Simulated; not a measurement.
## What DFT gives for NaPH2

```yaml
crystal:
  lattice:
    - [5.11046, -0.03623, 0.05944]
    - [-0.04749, 6.91551, 0.02098]
    - [0.05728, 0.01542, 4.98555]
  atoms:
    - { symbol: Na, position: [0.56720, 0.86964, 0.01206] }
    - { symbol: Na, position: [0.44300, 0.12379, 0.51894] }
    - { symbol: Na, position: [0.91953, 0.37132, 0.50401] }
    - { symbol: Na, position: [0.07942, 0.63209, 0.01402] }
    - { symbol: H, position: [0.38180, 0.16052, 0.08869] }
    - { symbol: H, position: [0.61078, 0.83913, 0.57944] }
    - { symbol: H, position: [0.10983, 0.66314, 0.57881] }
    - { symbol: H, position: [0.89158, 0.33710, 0.09516] }
    - { symbol: H, position: [0.95711, 0.91578, 0.16015] }
    - { symbol: H, position: [0.04995, 0.08983, 0.65752] }
    - { symbol: H, position: [0.54417, 0.41802, 0.66306] }
    - { symbol: H, position: [0.46680, 0.59084, 0.15441] }
    - { symbol: P, position: [0.05742, 0.12826, 0.99881] }
    - { symbol: P, position: [0.93269, 0.86869, 0.50724] }
    - { symbol: P, position: [0.43433, 0.63526, 0.50113] }
    - { symbol: P, position: [0.56269, 0.38102, 0.99122] }
```

Level: r2SCAN, no spin polarisation; 500 eV; 4×3×4 (shifted by 0.5, 0.5, 0.5 steps) mesh; fermi-dirac occupations (width 0.1 eV); the program, fixed geometry.

Formation energy: 0.36 eV an atom against the elements' usual phases (free molecules for gases, crystals otherwise, with no correction for O₂ or N₂), so at this geometry it isn't bound against them. Relaxing would lower it.
Band edges: Within 0.7 eV of the edges, the states project mainly on P p (78 %) below the gap and on P p (35 %), H s (27 %) and Na s (20 %) above it.
Electronic structure: The gap on the k mesh is 0.78 eV; the mesh may miss the band edges, so the true gap of this level can be smaller.
Forces: The largest is on P15: 1.07 eV/Å, components (-1.00, -0.33, -0.18). It makes 34° with the line to a nearest neighbour, H7 at 1.71 Å, pointing towards it.
Stress: The pressure is 6.7 GPa (compression positive), so with the atoms held at these fractions the cell would first expand; the forces are large, so a full relaxation may end otherwise. The principal stresses 5.3, 6.4, 8.3 GPa differ, so its shape would change too.

Origin: a known structure type with other elements, at an estimated volume, so it need not be a known compound. Caveats: an odd or shifted mesh can miss the band edges, so this level's true gap may be smaller.

The run behind this (16 atoms in its input) needed 26 s of wall time on one thread (processor not recorded). The program was a development build.
